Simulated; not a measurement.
Calculated with an electronic-structure code: AlN2, settings compared

input.yaml:

```yaml
crystal:
  lattice:
    - [3.133087, 0.005545, -0.025511]
    - [-1.561742, 2.661014, 0.024963]
    - [-0.040822, 0.022554, 4.9096]
  atoms:
    - { symbol: Al, position: [0.664576, 0.304017, 0.506215] }
    - { symbol: "N", position: [0.332964, 0.719457, 0.355904], spin: 0.6 }
    - { symbol: "N", position: [0.667117, 0.354597, 0.880661], spin: 1.5 }
kpoints:
  mp_grid: { grid: [7, 7, 4], shift: [0.5, 0.5, 0.5] }
magnetization:
  spin_polarized: true
scf:
  occupations: { method: methfessel_paxton, width: 0.0218 }
hamiltonian:
  pseudopotentials: { kind: paw }
  xc: pbe
basis:
  ecutwfc: 420
output:
  forces: true
  stress: true
  eigenvalues: true
  write_density: true
  write_potential: true
  elf: true
  volumetric_format: npy
```

The command:

```bash
dft run input.yaml --threads 1 --pin off --max-ram 2560MiB --backend cpu --events-out ev --progress --plain --runs-dir out
```

Origin of the cell: a cell with a point defect, so it need not be a known compound.

Output of this run (shortened):

```
Pseudopotentials: kind: paw
Pseudopotential: Al, paw, valence charge 3, recommended cutoff 420 eV (normal), Al.paw
Pseudopotential: N, paw, valence charge 5, recommended cutoff 420 eV (normal), N.paw
Functional definition: PBE
  exchange = pbe_x(kappa = kappa, mu = beta*pi^2/3)
  correlation = pbe_c(beta = beta)
Crystal: 3 atoms, lattice volume = 40.971 Å³
Basis set: ecut = 420 eV, 793 PW (Γ), exchange–correlation on 48×48×72 points (8 copies of the dense FFT grid, shifted against one another)
Bands: 12, of which v1, the nominal top of the filled ones, is band 7 counted from 1 (6 counted from 0)
Symmetry: 1 space group operations
Space group: P1 (ITA 1), of the structure as read, at distance tolerance 3.4e-5 Å
Magnetic group: BNS 1.1 (UNI 1), of the structure as read, at distance tolerance 3.4e-5 Å
[… 6 lines left out …]
Initial density: superposition of atomic densities (chi_scale 0.1, normalization cell, long waves kept (reshape's long-wave potential 0.09 eV rms))
Starting moments: Σ|m| = 2.1 μB on 2 of 3 sites
Functional: x = pbe(κ = 0.804, μ = 0.219515), c = pbe(β = 0.066725)
SCF iter   1: F=—  HF=-1303.202629 eV  Δρ=8.18e-2  dr2=1.35e1  dr2_m=8.54e-2  M=1.749 μB ∫|m|=1.803 μB
SCF iter   2: F=—  HF=-1301.329153 eV  S|Δr|=    0.00e0  Δρ=3.43e-2  dr2=1.15e0  dr2_m=1.49e-1  M=2.226 μB ∫|m|=2.244 μB  defer=250
SCF iter   3: F=—  HF=-1301.137470 eV  S|Δr|=    0.00e0  Δρ=2.68e-2  dr2=2.81e-1  dr2_m=1.18e-1  M=2.380 μB ∫|m|=2.393 μB  defer=236
SCF iter   4: F=—  HF=-1301.130316 eV  S|Δr|=    0.00e0  Δρ=2.16e-2  dr2=2.15e-1  dr2_m=1.28e-1  M=2.624 μB ∫|m|=2.635 μB  defer=227
SCF iter   5: F=—  HF=-1301.192979 eV  S|Δr|=    0.00e0  Δρ=1.10e-2  dr2=3.89e-2  dr2_m=3.29e-2  M=2.827 μB ∫|m|=2.841 μB  defer=227
[… 5 lines left out …]
SCF iter  11: F=—  HF=-1301.228595 eV  S|Δr|=    0.00e0  Δρ=2.31e-4  dr2=1.25e-5  dr2_m=1.32e-5  M=3.000 μB ∫|m|=3.033 μB  defer=254
SCF iter  12: F=—  HF=-1301.228468 eV  S|Δr|=    0.00e0  Δρ=6.74e-5  dr2=2.88e-6  dr2_m=1.00e-6  M=3.000 μB ∫|m|=3.033 μB  defer=254
SCF iter  13: F=—  HF=-1301.228468 eV  S|Δr|=    0.00e0  Δρ=3.70e-5  dr2=2.05e-7  dr2_m=3.41e-7  M=3.000 μB ∫|m|=3.033 μB  defer=254
SCF iter  14: F=—  HF=-1301.228468 eV  S|Δr|=    0.00e0  Δρ=8.99e-6  dr2=4.15e-8  dr2_m=1.99e-8  M=3.000 μB ∫|m|=3.033 μB
SCF iter  15: F=-1301.228468 eV  HF=-1301.228468 eV  S|Δr|=    0.00e0  Δρ=1.19e-6  dr2=3.11e-10  dr2_m=3.34e-10  M=3.000 μB ∫|m|=3.033 μB
SCF 1 converged in 15 iterations: F = -1301.228468 eV  dr2 = 3.11e-10
this state was not tested for a lower state beside it, because cold or Methfessel-Paxton smearing, or corrected tetrahedra, fill the levels in a way that the test cannot read (fill_not_monotonic; see scf.lower_state_search)
SCF converged after 15 iterations
Magnetization: 3.0000 μB (8.0000 up, 5.0000 down)
Absolute magnetization: 3.0333 μB (∫|ρ↑−ρ↓|, with the PAW one-centre terms)
Spin contamination: 0.0160 ħ² per cell (⟨S²⟩ above its minimum at these occupations)
Per-site moments (μB) at R_I (Å): [(0.008902, 0.714948), (0.562492, 0.714948), (1.530581, 0.761949)]
Free energy (F): -1301.228468 eV
Harris-Foulkes:  -1301.228468 eV  (|F-HF|=1.88e-10)
Internal energy: -1301.228589 eV  (E = F + TS)
E sigma→0 (E₀):  -1301.228498 eV
Entropy (-TS):   0.000121 eV (0.040 meV/atom)
Fermi energy:    2.793613 eV
--- Per-component energies (eV) ---
  E_band       = -30.837904
  E_kinetic    = 275.509560
  E_local      = -471.404578  (includes V_loc(G=0)·N_el)
  E_nonlocal   = 104.878007
  E_hartree    = 139.275397
  E_xc         = -156.590003
  E_vxc        = -176.957388  (∫ρ·V_xc dr)
  E_paw        = -721.365999  (= ΣΔE_a)
  E_vpaw       = -41.414634  (= ΣTr[D̂ρ^β])
  E_aug_tail   = 0.000173  (compensation charges beyond the density's cutoff)
  E_ewald      = -471.531144
  E_smearing   = 0.000121  (= −TS)
  Σ components = -1301.228468   (vs F -1301.228468, Δ=0.00e0)
--- Forces (eV/Å), atoms counted from 1 ---
  atom   1  Al    -0.084913     3.246870    -2.506908
  atom   2  N      0.158883    -3.390189     1.489530
  atom   3  N     -0.073971     0.143326     1.017403
  max |Σ_I F_I| component: 2.55e-5 eV/Å
--- Stress (GPa, compression-positive) ---
       -6.395674       2.128500      -0.843671
        2.128527      14.990901      10.436835
       -0.843697      10.436922       0.504736
  P = ⅓ Tr σ = 3.0333 GPa (30.333 kbar)
```

The same input was run again with these changes:

1. `scf.occupations.method` methfessel_paxton → fermi_dirac; `scf.occupations.width` 0.0218 → 0.01
2. `scf.n_extra_bands` default → 1
3. `kpoints.mp_grid.grid` [7, 7, 4] → [4, 4, 2]
4. `magnetization` { spin_polarized: true } → { spin_polarized: true } (starts: flip); `hamiltonian.dispersion` default → d4; typed moments: N2 -0.6, N3 1.5

```json
{"run": "base", "end": "converged", "SCF iterations": "15", "P (GPa)": "3.03", "max force component (eV/Å)": "3.390", "gap on mesh (eV)": "none", "moment (μB)": "3.00", "ΔE(σ→0) (meV/atom)": "0"}
{"run": "1", "end": "converged", "SCF iterations": "15", "P (GPa)": "3.03", "max force component (eV/Å)": "3.394", "gap on mesh (eV)": "none", "moment (μB)": "3.00", "ΔE(σ→0) (meV/atom)": "0.01"}
{"run": "2", "end": "converged", "SCF iterations": "15", "P (GPa)": "3.03", "max force component (eV/Å)": "3.390", "gap on mesh (eV)": "–", "moment (μB)": "3.00", "ΔE(σ→0) (meV/atom)": "0.00"}
{"run": "3", "end": "converged", "SCF iterations": "33", "P (GPa)": "1.27", "max force component (eV/Å)": "3.538", "gap on mesh (eV)": "none", "moment (μB)": "1.50", "ΔE(σ→0) (meV/atom)": "43.47"}
{"run": "4", "end": "converged", "SCF iterations": "60", "P (GPa)": "0.07", "max force component (eV/Å)": "3.520", "gap on mesh (eV)": "none", "moment (μB)": "1.35", "ΔE(σ→0) (meV/atom)": "–"}
```

Energies are compared only where functional, datasets, charge and starting cell are the same.

Not properties of the system: run 3 (too coarse or loose: `kpoints.mp_grid.grid` = [4, 4, 2]).

Caveats of the base run: one start, so the magnetic state may not be the lowest; the k mesh is coarse if the cell is a metal.

The base run took 7.1 s on 1 thread of AMD EPYC 9R45 96-Core Processor (Zen 5), with other jobs on the host, peak memory 0.51 GiB, from the program's own first density.
